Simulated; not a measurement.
**MoN2: further runs on the relaxed cell**

One table from this session's results is given with a row withheld; the runs are named, their logs left out.

Program: an electronic-structure code. Level of theory: DFT PBE+D3(BJ), scalar-relativistic, plane waves, PAW. These are calculated values, not measurements.

2 further runs of the same task are left out: 2 set aside as unsound or not needed.

### The starting structure

The structure is trigonal, space group R3m (No. 160). Conventional cell: a = 3.077 Å, b = 3.077 Å, c = 11.531 Å, α = 90.00°, β = 90.00°, γ = 120.00°. Around Mo (site symmetry 3m) lie 6 N at 1.97 to 2.14 Å. Around N (site symmetry 3m) lie 1 N at 2.05 Å and 3 Mo at 2.14 Å. N (site symmetry 3m) has 3 Mo at 1.97 Å as nearest neighbours.

Coordinates:

```
Mo N
1.0
     1.53860    0.88831    3.84380
    -1.53860    0.88831    3.84380
     0.00000   -1.77662    3.84380
Mo N
1 2
Direct
  0.00760 0.00760 0.00760
  0.23747 0.23747 0.23747
  0.41493 0.41493 0.41493
```

This cell was relaxed beforehand with the same method: volume 10.51 Å³/atom, gap on the mesh none (metal).

Set-up of the first run:

Contents of input.yaml:

```yaml
crystal:
  lattice:
    - [1.5230545572, 0.8793359573, 3.8049733792]
    - [-1.5230545572, 0.8793359573, 3.8049733792]
    - [0.0, -1.7586719184, 3.8049733784]
  atoms:
    - { symbol: Mo, position: [1.0075988827, 0.0075988827, 0.0075988827] }
    - { symbol: "N", position: [0.2374741666, 0.2374741666, 0.2374741666] }
    - { symbol: "N", position: [0.4149269507, 0.4149269507, 0.4149269507] }
basis:
  ecutwfc: 420
kpoints:
  mp_grid: { grid: [18, 18, 18] }
hamiltonian:
  xc: pbe
  dispersion: d3bj
scf:
  occupations: { method: gaussian, width: 0.1 }
output:
  forces: true
  stress: true
  eigenvalues: true
relax:
  adjacent_minimum: "off"
  f_tol: 0.01
  max_steps: 30
  cell: { stress_tol: 0.1, fix: [volume] }
```

Launch:

```bash
dft run input.yaml --threads 1 --pin off --max-ram 2560MiB --backend cpu --events-out ev --progress --plain --runs-dir out
```

Steps of the session up to this table: Volume × 0.97; Point at V/V0 = 1.03; Volume × 0.94; The cell scaled to 1.06 of its volume; Point at V/V0 = 0.91; Point at V/V0 = 1.10; The cell scaled to 0.88 of its volume.

One of the session's tables, all rows but one given; the rest of the session is left out.

It belongs to the step «Fit of the equation of state». 

| volume (Å³/atom) | energy above the lowest point (meV/atom) | pressure (GPa) |
| --- | --- | --- |
| 9.246 | 94.7 | 28.74 |
| 9.561 | 48.2 | 18.87 |
| 9.877 | 19.3 | 10.97 |
| 10.192 | 4.3 | 4.63 |
| 10.507 | 0.0 | 0.00 |
| 10.822 | ? | ? |
| 11.137 | 11.5 | -4.93 |
| 11.558 | 25.5 | -5.32 |

Estimate the missing values for volume (Å³/atom) = 10.822.

Worked estimate for «energy above the lowest point (meV/atom)». A straight line through the neighbours (10.507, 0.0) and (11.137, 11.5) gives 0.0 + (11.5 − 0.0) × (10.822 − 10.507) / (11.137 − 10.507) = 5.7; a parabola fitted to 4 rows on both sides gives 3.7.

As computed: energy above the lowest point (meV/atom): 3.3; pressure (GPa): -3.18. In «energy above the lowest point (meV/atom)» the line misses by +2.4 and the parabola by +0.4.

Wall times with 3 atoms in the input, where recorded: PBE+D3(BJ) fixed-volume relaxation (7 runs), 2.5 to 6 min each; PBE+D3(BJ) cell relaxation, 4.5 min. They ran on one thread of Intel Xeon Platinum 8259CL (Skylake/Cascade Lake). This isn't a like-for-like benchmark. The hosts were shared, so the times are rough. The program was a development build.
